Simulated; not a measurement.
## TePd, one cell by several methods

```
Pd Te
1.0
     4.35742    0.00000    0.00000
    -2.17871    3.77364    0.00000
     0.00000    0.00000    6.76467
Pd Te
2 2
Direct
  0.33333 0.66667 0.99487
  0.66667 0.33333 0.49487
  0.33333 0.66667 0.38113
  0.66667 0.33333 0.88113
```

Atom numbers follow the list: Pd1, Pd2, Te3, Te4.

Conventional cell: a = 4.357 Å, b = 4.357 Å, c = 6.765 Å, α = 90.00°, β = 90.00°, γ = 120.00°. Pd (atom 1) is surrounded by 4 Te at 2.61 to 2.63 Å. Te (atom 3) is surrounded by 4 Pd at 2.61 to 2.63 Å.

The cell was built from the wurtzite type and relaxed in the same program, and has space group P6_3mc; it needn't be a known or the stable phase.

Spin polarisation is left out, and whether a magnetic state lies lower isn't shown here.

Spin–orbit coupling is left out, though it moves levels of the heavy atoms by tenths of an eV or more.

Levels of theory: DFT, PBE, PAW with the program's default frozen-core files, scalar-relativistic; DFT, PBE, all-electron PAW with datasets made for the crystal, scalar-relativistic; DFT, PBE, all-electron LAPW, scalar-relativistic.

For PAW: a Γ-centred 9×9×5 k mesh, Fermi–Dirac smearing of 0.08 eV, cutoff 420 eV, no spin polarisation. The crystal-made all-electron datasets (AE datasets) take a cutoff of 240 eV at this cell. LAPW targets a basis error of 1 meV/atom. The runs share mesh, smearing and spin set-up. Plane-wave (PAW) pressures include the program's estimate of the Pulay term.

Stress and pressure are positive in compression.

Spin–orbit coupling is left out, which moves gradients at and beside heavy atoms by some per cent and at worst by a factor of two.

In a metal, gradients converge slowly with the k mesh: the values move by tens of per cent from one mesh to another, at times in sign, so only the comparison on one mesh counts.

Levels count from the Fermi level.

| quantity | PAW | AE datasets | LAPW |
| --- | --- | --- | --- |
| pressure (GPa) | 0.00 | 0.01 | 0.01 |
| highest filled level at Γ (eV) | -2.292 | -2.291 | -2.291 |
| lowest empty level at Γ (eV) | 0.621 | 0.620 | 0.620 |
| highest filled level at M (eV) | -1.304 | -1.304 | -1.304 |
| lowest empty level at M (eV) | 0.105 | 0.105 | 0.105 |
| field gradient Vzz at Pd1 (10²¹ V/m²) | 3.63 | 3.61 | – |
| field gradient Vzz at Te3 (10²¹ V/m²) | ? | ? | – |

Question: What belongs in the row "field gradient Vzz at Te3 (10²¹ V/m²)", column "PAW"?

Answer: 8.64.

Question: Fill in "AE datasets" for the row "field gradient Vzz at Te3 (10²¹ V/m²)".

Answer: 8.71.

Cost: 3 timed runs behind this (inputs of 4 atoms) took 68 s to 4.1 min of wall time each, on one thread (processor not recorded). Launch command: `dft run input.yaml --threads 1 --pin off --max-ram 3072MiB --backend cpu --events-out ev --progress --plain --runs-dir out`. The program was a development build.
